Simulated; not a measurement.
# TePd (Pm-3m): further runs, part 2 of 2

### Step 3. Relaxation of cell and atoms, PBEsol+D4

Contents of input.yaml:

```yaml
crystal:
  lattice:
    - [3.63109312, 0.0, 0.0]
    - [0.0, 3.63109312, 0.0]
    - [0.0, 0.0, 3.63109312]
  atoms:
    - { symbol: Pd, position: [0.0, 0.0, 0.0] }
    - { symbol: Te, position: [0.5, 0.5, 0.5] }
hamiltonian:
  xc: pbesol
  pseudopotentials: { kind: paw }
  dispersion: d4
kpoints:
  mp_grid: { grid: [7, 7, 7] }
scf:
  occupations: { method: fermi_dirac, width: 0.05 }
output:
  forces: true
  stress: true
  eigenvalues: true
  write_density: true
  write_potential: true
  elf: true
  volumetric_format: npy
relax:
  f_tol: 0.01
  max_steps: 40
  cell: { stress_tol: 0.05 }
```

Potentials or basis: built-in PAW.

On the command line:

```
$ dft run input.yaml --threads 2 --pin off --max-ram 5632MiB --backend cpu --events-out ev --progress --plain --runs-dir out
```

The log of the run:

```text
Warning: RAYON_NUM_THREADS=2 ignored (pool sized by the plan → 2); use --threads N
Engine: dft, aarch64-unknown-linux-gnu
Pseudopotentials: kind: paw
Pseudopotential: Pd, paw, valence charge 18, recommended cutoff 420 eV (normal), Pd.paw
Pseudopotential: Te, paw, valence charge 16, recommended cutoff 420 eV (normal), Te.paw
Functional definition: PBEsol
  exchange = pbesol_x
  correlation = pbesol_c
Crystal: 2 atoms, lattice volume = 47.875 Å³
Basis set: ecut = 420 eV, 925 PW (Γ), exchange–correlation on 50×50×50 points (8 copies of the dense FFT grid, shifted against one another)
Bands: 21, of which v1, the nominal top of the filled ones, is band 17 counted from 1 (16 counted from 0)
Symmetry: 48 space group operations
Space group: Pm-3m (ITA 221), of the structure as read, at distance tolerance 3.6e-5 Å
k-points: 20 of 343
Non-local potential: Pd, projectors of the file, l = 0: 2, l = 1: 2, l = 2: 2, l = 3: 1
Non-local potential: Te, projectors of the file, l = 0: 2, l = 1: 2, l = 2: 2, l = 3: 2
PAW form: soft (Blöchl's): semilocal exchange-correlation on the pseudo side does not see the compensation charge
PAW frozen core: Pd, regenerated for the run's functional, and the local potential with it (the file was generated under x = pbe(κ = 0.804, μ = 0.2195149727645171), c = pbe(β = 0.06672455060314922))
PAW frozen core: Te, regenerated for the run's functional, and the local potential with it (the file was generated under x = pbe(κ = 0.804, μ = 0.2195149727645171), c = pbe(β = 0.06672455060314922))
[... 97 lines left out ...]
  E_vpaw       = -710.673225  (= ΣTr[D̂ρ^β])
  E_aug_tail   = 0.000031  (compensation charges beyond the density's cutoff)
  E_ewald      = -4504.607564
  E_disp       = -0.685361  (pairwise vdW)
  E_core_change = 0.677339  (= ΣΔE_core)
  E_smearing   = -0.006498  (= −TS)
  E_closure    = 0.000000  (closes the sum)
  Σ components = -13809.113294   (vs F -13809.113294, Δ=0.00e0)
--- Forces (eV/Å), atoms counted from 1 ---
  atom   1  Pd     0.00000000     0.00000000    -0.00000000
  atom   2  Te     0.00000000     0.00000000    -0.00000000
  max |Σ_I F_I| component: 9.47e-30 eV/Å
--- Stress (GPa, compression-positive) ---
       -0.004987       0.000000      -0.000000
       -0.000000      -0.004987       0.000000
       -0.000000       0.000000      -0.004987
  P = ⅓ Tr σ = -0.0050 GPa (-0.050 kbar)
--- Band table (eV; the first three rows and the last of 20) ---
  k-point 0: bands = ["-67.4515", "-33.2256", "-33.2256", "-33.2256", "-20.5959", "-20.5959", "-20.5563", "-20.5563", "-20.5563", "2.6733", "12.9599", "12.9599", "14.4846", "14.4846", "14.4846", "16.1733", "16.1733", "16.1733", "19.7491", "23.7546", "23.7546"]
  k-point 1: bands = ["-67.4513", "-33.2298", "-33.2253", "-33.2253", "-20.5957", "-20.5895", "-20.5578", "-20.5578", "-20.5561", "2.9045", "12.5961", "13.0145", "14.0435", "14.0435", "14.4924", "15.0995", "16.8702", "16.8702", "20.7634", "23.5754", "24.9548"]
  k-point 2: bands = ["-67.4509", "-33.2393", "-33.2246", "-33.2246", "-20.5953", "-20.5749", "-20.5610", "-20.5610", "-20.5558", "3.5355", "10.9396", "13.1425", "13.4608", "13.4608", "14.5101", "14.8696", "18.1841", "18.1841", "21.6206", "23.1575", "26.7040"]
  k-point 19: bands = ["-67.4488", "-33.2431", "-33.2431", "-33.2431", "-20.5720", "-20.5716", "-20.5716", "-20.5456", "-20.5456", "6.7757", "10.7555", "10.7555", "11.2938", "14.9901", "14.9901", "16.1081", "17.2947", "17.2947", "19.5142", "19.5142", "19.5158"]
--- Relaxed structure (5 steps of the walk, 5 accepted, 1 SCFs on fresh bases) ---
  F+E_penalty+E_count = -13809.11329374 eV   max|allowed force component| = 3.681e-30 eV/Å   (the final SCF, on the basis selected at the relaxed cell)
  cell:  # Å, volume = 38.2232 Å³
    - [3.3685441692270324, 1.2037062152420226e-34, 1.5728427879162425e-33]
    - [6.018531076210112e-34, 3.3685441692270324, 2.5679065925163143e-34]
    - [5.456801509097168e-34, 2.5679065925163143e-34, 3.368544169227033]
  atoms:
    - { symbol: Pd, position: [7.425592880804103e-34, 1.7679983049543739e-34, 7.071993219819135e-35] }
    - { symbol: Te, position: [0.5000000000000001, 0.5000000000000001, 0.5] }
```

rho_z.tsv:

```text
# z_ang	rho[e/angstrom^3]
# format = dft-planar-average/11
# lattice	3.368544169	0.000000000	0.000000000
# lattice	0.000000000	3.368544169	0.000000000
# lattice	0.000000000	0.000000000	3.368544169
# sites	2
# site	46	0.000000000	0.000000000	0.000000000
# site	52	1.684272085	1.684272085	1.684272085
0.000000	1.544229e0
0.140356	1.468554e0
0.280712	1.260245e0
0.421068	9.719514e-1
0.561424	6.843825e-1
0.701780	4.812873e-1
[... 16 lines left out ...]
3.087832	1.260245e0
3.228188	1.468554e0
```

It took 5.8 s on 2 threads of Arm Neoverse V2, shared host; peak memory 0.32 GiB.

What came out:

- Free energy: -13809.1133 eV
- Relaxed volume: 19.11 Å³/atom
- Relaxed cell: a = 3.369 Å, b = 3.369 Å, c = 3.369 Å, α = 90.00°, β = 90.00°, γ = 90.00°
- Space group after relaxing (to 0.05 Å): Pm-3m (No. 221)
- Energy gained by relaxing: 282.0 meV/atom
- Ionic steps: 6
- Pressure after relaxing: 0.0 GPa
- Band gap on the k mesh: none (metal or under the smearing width)

Step by step:
```csv
step,energy change (eV),largest force (eV/Å),volume (Å³)
1,0.0000,0.0000,47.88
2,-0.4835,0.0000,41.21
3,-0.5252,0.0000,36.35
4,-0.5652,0.0000,38.53
5,-0.5663,0.0000,38.22
6,-0.5640,0.0000,38.22
```

Final structure:
```xyz
2
Lattice="3.3685 0.0000 0.0000 0.0000 3.3685 0.0000 0.0000 0.0000 3.3685" Properties=species:S:1:pos:R:3 pbc="T T T"
Pd    0.0000    0.0000    0.0000
Te    1.6843    1.6843    1.6843
```

Caveat: the volume moved by over 15 %; the plane-wave basis is chosen anew once the cell has moved, so the energies of steps on either side of that aren't comparable; pairwise dispersion overbinds metals, which lowers pressure and volume; the PAW data sets come from PBE, with cores solved anew for the run's functional, which leaves a small shift of forces and pressure.
